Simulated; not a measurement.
# CuSe (NiAs type): other levels of theory at one geometry

An exercise on one series of results from a longer session: the logs are not shown, and one member is left open.

Computed with an electronic-structure code (DFT at several levels, plane waves, PAW, unless a step's input says otherwise).

4 further runs of the same task are left out: 1 that didn't finish, 3 set aside as unsound or not needed. Runs told in other sessions of the task aren't counted.

## The system as given

Symmetry: P6_3/mmc, No. 194, hexagonal system. Conventional cell: a = 3.870 Å, b = 3.870 Å, c = 5.301 Å, α = 90.00°, β = 90.00°, γ = 120.00°. Around Cu (site symmetry -3m) lie 6 Se at 2.60 Å and 2 Cu at 2.65 Å. Se (site symmetry -6m2) has 6 Cu at 2.60 Å in its first shell of neighbours.

As a file:

```
Cu Se
1.0
     3.86953    0.00000    0.00000
    -1.93476    3.35111    0.00000
     0.00000    0.00000    5.30129
Cu Se
2 2
Direct
  0.00000 0.00000 0.00000
  0.00000 0.00000 0.50000
  0.33333 0.66667 0.25000
  0.66667 0.33333 0.75000
```

This cell comes from an earlier session at PBE: 17.186 Å³/atom at 0.03 GPa, on a 10×10×6 mesh, a metal on this mesh, no moment left.

Levels to run: PBE+SOC, moments along [001]; r²SCAN; PBEsol; LDA. Hardware: 2 threads of Arm Neoverse V1, shared host.

The first run:

The input, input.yaml:

```yaml
crystal:
  lattice:
    - [3.8695289213, 0.0, 0.0]
    - [-1.9347644607, 3.3511103465, 0.0]
    - [0.0, 0.0, 5.3012887857]
  atoms:
    - { symbol: Cu, position: [0.0, 0.0, 0.0], spin: 1.0, spin_axis: [0.0, 0.0, 1.0] }
    - { symbol: Cu, position: [0.0, 0.0, 0.5], spin: 1.0, spin_axis: [0.0, 0.0, 1.0] }
    - { symbol: Se, position: [0.3333333333, 0.6666666667, 0.25] }
    - { symbol: Se, position: [0.6666666667, 0.3333333333, 0.75] }
basis:
  ecutwfc: 420
  ecutrho_ratio: 4
kpoints:
  mp_grid: { grid: [10, 10, 6] }
hamiltonian:
  xc: pbe
scf:
  occupations: { method: gaussian, width: 0.05 }
output:
  forces: true
  stress: true
  eigenvalues: true
  populations: true
  dos: { projected: true, de: 0.02 }
  write_density: true
  write_potential: true
  elf: true
  volumetric_format: npy
magnetization:
  noncollinear: true
  spin_orbit: true
```

Run with:

```sh
$ dft run input.yaml --threads 2 --pin off --max-ram 2662MiB --backend cpu --events-out ev --progress --plain --runs-dir out
```

Steps of the session up to this table: PBE+SOC, moments along [001]; r²SCAN; PBEsol; LDA.

One table of the session follows, with a row left open; its other results are not shown here.

```
                       level  pressure (GPa)
                         PBE             0.0
                         LDA               ?
                      PBEsol            -5.1
PBE+SOC, moments along [001]             0.1
                      r²SCAN            -2.1
```

Q: Estimate the row for LDA from the others.

**Answer.** pressure (GPa): -8.1. In the column «pressure (GPa)» it is the lowest.

Total energies of different levels have different zeros and can't be compared.

To keep in mind: Warnings in the runs' records: seeded moment not kept, stress scf threshold loose, stability check not made.

Run times: 5 timed runs behind this (inputs of 4 atoms) needed 11 s to 2.5 min of wall time each (median 51 s), on 2 threads of Arm Neoverse V1. For example: LDA single point, 11 s; PBEsol single point, 12 s; r2SCAN single point, 76 s; PBE single point with spin-orbit coupling, 2.5 min. This isn't a like-for-like benchmark. The machines were shared, so the times are rough. The program was a development build.
